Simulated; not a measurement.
# GeSi: the cell at several levels of theory

One table from this session's results is given with a row withheld; the runs are named, their logs left out.

Program: an electronic-structure code. PAW datasets, plane waves, zero pressure. Simulation only: spin-unpolarised, and no claim that this is the phase found in nature.

### The cell

The sheet's in-plane cell has a = 3.748 Å, b = 3.748 Å (γ = 120.0°), and its outermost atoms lie 0.40 Å apart along the normal. Around Ge lie 3 Si at 2.20 Å; around Si lie 3 Ge at 2.20 Å.

The structure in full:

```cif
data_structure
_symmetry_space_group_name_H-M 'P 1'
_symmetry_Int_Tables_number 1
_cell_length_a 3.7484
_cell_length_b 3.7484
_cell_length_c 16.0000
_cell_angle_alpha 90.000
_cell_angle_beta 90.000
_cell_angle_gamma 120.000
_cell_volume 194.69
loop_
_atom_site_label
_atom_site_type_symbol
_atom_site_fract_x
_atom_site_fract_y
_atom_site_fract_z
_atom_site_occupancy
Ge1 Ge 0.33333 0.66667 0.50000 1
Si1 Si 0.66667 0.33333 0.52500 1
```
The sheet repeats along a and b alone.

The first run:

input.yaml

```yaml
crystal:
  lattice:
    - [3.7484421598, 0.0, 0.0]
    - [-1.8742210799, 3.246246135, 0.0]
    - [0.0, 0.0, 16.0]
  atoms:
    - { symbol: Ge, position: [0.3333333333, 0.6666666667, 0.5] }
    - { symbol: Si, position: [0.6666666667, 0.3333333333, 0.525] }
  periodic: [true, true, false]
kpoints:
  mp_grid: { grid: [12, 12, 1] }
hamiltonian:
  xc: pbe
scf:
  occupations: { method: fermi_dirac, width: 0.02 }
relax:
  f_tol: 0.005
  cell: {}
```

Among the steps run: Relaxing with PBE; Relaxation with r2SCAN; PBEsol: cell and atoms; LDA: cell and atoms; HSE06: cell and atoms.

One of the session's tables, all rows but one given; the rest of the session is left out.

It belongs to the step «The cells side by side». 

```
 level  a (Å)  area (Å²/atom)
   PBE  3.940           6.722
r2SCAN  3.910           6.619
PBEsol  3.905           6.603
   LDA  3.876           6.505
 HSE06      ?               ?
```

Q: Estimate the row for HSE06 from the others.

The run gave: a (Å): 3.912; area (Å²/atom): 6.627. In the column «a (Å)» it lies between r2SCAN (3.910) and PBE (3.940).

From the start to the first minimum the area moved by +10.5 %. LDA gives the smallest cell and PBE the largest; they differ by 3.3 % in area, a mean of 1.7 % in length. The meshes differ: PBE 12×12×1, r2SCAN 6×6×1, PBEsol 6×6×1, LDA 6×6×1, HSE06 6×6×1.

Limits of these values: Warnings in the runs' records: band table not solved further, slab cell height set, xc potential rough in thin density.

Wall time of the runs with 2 atoms in the input: PBE relaxation, 14 s; r2SCAN relaxation, 17 s; PBEsol relaxation, 41 s; LDA relaxation, 55 s; HSE06 relaxation, 2.7 min. They ran on one NVIDIA H100 GPU, with 2 threads of AMD EPYC 7R13 (Zen 3). Each time covers all that its run computed. The hosts were shared, and the program was a development build.
